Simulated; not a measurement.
A free-standing Janus 1T monolayer of MoSSe: a single-point calculation (HSE06). The cell was relaxed beforehand with r2SCAN.

```yaml
crystal:
  lattice:
    - [3.2525386376, 0.0, 0.0]
    - [-1.6262693188, 2.816781087, 0.0]
    - [0.0, 0.0, 30.2913619384]
  atoms:
    - { symbol: Mo, position: [0.0, 0.0, 0.299619772] }
    - { symbol: S, position: [0.3333333333, 0.6666666667, 0.349539633] }
    - { symbol: Se, position: [0.6666666667, 0.3333333333, 0.2421838122] }
  periodic: [true, true, false]
kpoints:
  mp_grid: { grid: [6, 6, 1] }
  band_path:
    path:
      - [0.0, 0.0, 0.0]
      - [0.5, 0.0, 0.0]
      - [0.3333333333, 0.3333333333, 0.0]
      - [0.2, 0.2, 0.0]
      - [0.3, 0.3, 0.0]
    npoints: 1
hamiltonian:
  xc: hse06
scf:
  occupations: { method: fermi_dirac, width: 0.02 }
  n_extra_bands: 4
output:
  forces: true
  stress: true
  eigenvalues: true
```

Some lines of the output have been replaced by numbered gaps.
```
Functional definition: HSE06
Crystal: 3 atoms, lattice volume = 277.520 Å³
[1]
Bands: 22, of which v1, the nominal top of the filled ones, is band 18 counted from 1 (17 counted from 0)
[2]
[warm-up without exact exchange]
SCF 1 converged in 13 iterations: F = -11328.760290 eV  dr2 = 9.05e-10
[exact exchange on]
Exchange kernel: α = 0.2500, screened, ω = 0.2079 Å⁻¹, Wigner–Seitz truncation, v(0) = 1044.9678 eV·Å³, q-mesh 6×6×1
SCF 2 stopped early in 12 iterations: F = -11332.515348 eV  dr2 = 6.32e-7
hybrid outer 1: dexx = +1.581e-2 eV, tail = 9.52e-5 eV
SCF 3 converged in 8 iterations: F = -11332.515520 eV  dr2 = 3.64e-11
hybrid outer 2: dexx = +4.370e-7 eV, tail = 2.01e-8 eV, Δε = 1.72e-3 eV, ΔF = 1.53e-2 eV/Å
SCF 4 converged in 5 iterations: F = -11332.515521 eV  dr2 = 8.15e-12
hybrid outer 3: dexx = +6.571e-10 eV, tail = 3.27e-11 eV, Δε = 1.07e-4 eV, ΔF = 1.61e-4 eV/Å
NSCF: frozen V_eff on 5 k-points
hybrid SCF converged: 3 outer / 25 inner (+13 warm-up)
Free energy (F): -11332.515521 eV
Internal energy: -11332.514459 eV  (E = F + TS)
E sigma→0 (E₀):  -11332.514990 eV
Entropy (-TS):   -0.001062 eV (-0.354 meV/atom)
Fermi energy:    -4.814107 eV
--- Forces (eV/Å), atoms counted from 1 ---
[3]
--- 2D stress c σ (N/m, compression-positive) ---
       -1.952013       0.000000       0.000000
        0.000000      -1.952013       0.000000
        0.000000       0.000000       0.000000
  P = ½ c Tr σ = -1.9520 N/m
--- Band table (eV; the first three rows and the last of 7) ---
  k-point 0: bands = […, -9.3196, -9.3196, -8.6085, -6.1112, -6.1112, -6.0373, -4.8715, -4.8715, -1.0922, -1.0922]
  k-point 1: bands = […, -10.4586, -9.1385, -8.3369, -7.6884, -6.9270, -6.2404, -4.5232, -4.1175, -2.1969, -1.3142]
  k-point 2: bands = […, -11.0075, -10.2084, -9.3053, -8.3714, -7.0425, -6.9685, -3.8565, -3.8518, -1.3959, -1.1997]
  k-point 6: bands = […, -11.2492, -11.1830, -9.4567, -9.4450, -9.3616, -4.4822, -4.4024, -4.0832, -1.3984, -1.3054]
```

Question: Fill in the blanks. They hold the forces, the symmetry found, cutoff and plane waves at Γ.

Answer:
```
[1]
Basis set: ecut = 420 eV, 5537 PW (Γ)
[2]
Symmetry: 6 space group operations
Space group: P3m1 (ITA 156)
[3]
  atom   1  Mo      0.00000      0.00000    -0.27203
  atom   2  S       0.00000      0.00000    -0.20292
  atom   3  Se      0.00000      0.00000      0.47495
```

HSE06 gives no gap: the lowest nominally empty band dips 0.39 eV below the top of the last filled one (its bottom at Γ, the top at K), so the cell is a metal or semimetal at this level. (A hybrid can keep a metallic filling that it started from; no other start was tried.) Edges are sought over the mesh and the listed points. With the atoms held, the mean in-plane stress is -2.0 N/m (compression positive). (The program warns that its thresholds are loose for a hybrid's stress.) The largest force is 0.47 eV/Å.

Spin-unpolarised throughout. Whether this structure exists isn't addressed.

The runs are scalar-relativistic, without spin-orbit coupling.

Where bands overlap, v1 and c1 are numbered by the electron count and aren't everywhere filled or empty.

The meshes of the hybrids are coarse, so their gaps aren't converged to the digits shown.
